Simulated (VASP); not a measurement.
Write the native input for VASP 6.6.1 that does the following.

```yaml
Task: single point
Functional: PBE
Potentials_or_basis: VASP PAW PBE potentials, release 64 (Mg, Se)
Cutoff: 520 eV
k_mesh: 8 × 8 × 8
Occupations: fermi-dirac, width 0.02 eV
Spin: no spin polarisation
Dipole_correction: no
Further_INCAR_settings: ALGO = Normal; EDIFF = 1e-06; NBANDS = 11
```

The structure of MgSe lies in POSCAR:

```
MgSe
1.0
    0.0000000000      2.8156464322      2.8156464322
    2.8156464322      0.0000000000      2.8156464322
    2.8156464322      2.8156464322      0.0000000000
Mg Se
1 1
Direct
    0.0000000000      0.0000000000      0.0000000000
    0.2500000000      0.2500000000      0.2500000000
```

The cell was built by a generator and needn't be a form met in nature.

The cell isn't the ideal one: hydrostatic strain -5.3%.

One way to write it, as run:

INCAR

```
  PREC = Accurate
  ENCUT = 520
  EDIFF = 1E-6
  ISMEAR = -1
  SIGMA = 0.02
  LREAL = F
  LASPH = T
  NELM = 100
  ALGO = Normal
  ISIF = 2
  LWAVE = F
  LCHARG = F
  GGA = PE
  NBANDS = 11
```

KPOINTS

```
Automatic mesh
0
Gamma
  8 8 8
```

Potentials or basis: VASP PAW PBE potentials, release 64 (Mg, Se).

Command:

```sh
$ cat potpaw_PBE.64/Mg/POTCAR potpaw_PBE.64/Se/POTCAR > POTCAR
$ mpirun -np 1 vasp_std > vasp.out
```

Results of the run:

| Item | Value |
| --- | --- |
| Pressure | 12.4 GPa |
| Band gap on the k mesh | 3.23 eV, indirect (least direct gap 3.40 eV) |

Run time: 18 s on 1 thread of Intel(R) Xeon(R) Platinum 8175M CPU @ 2.50GHz (Skylake/Cascade Lake) (shared host), peak memory 0.17 GiB.
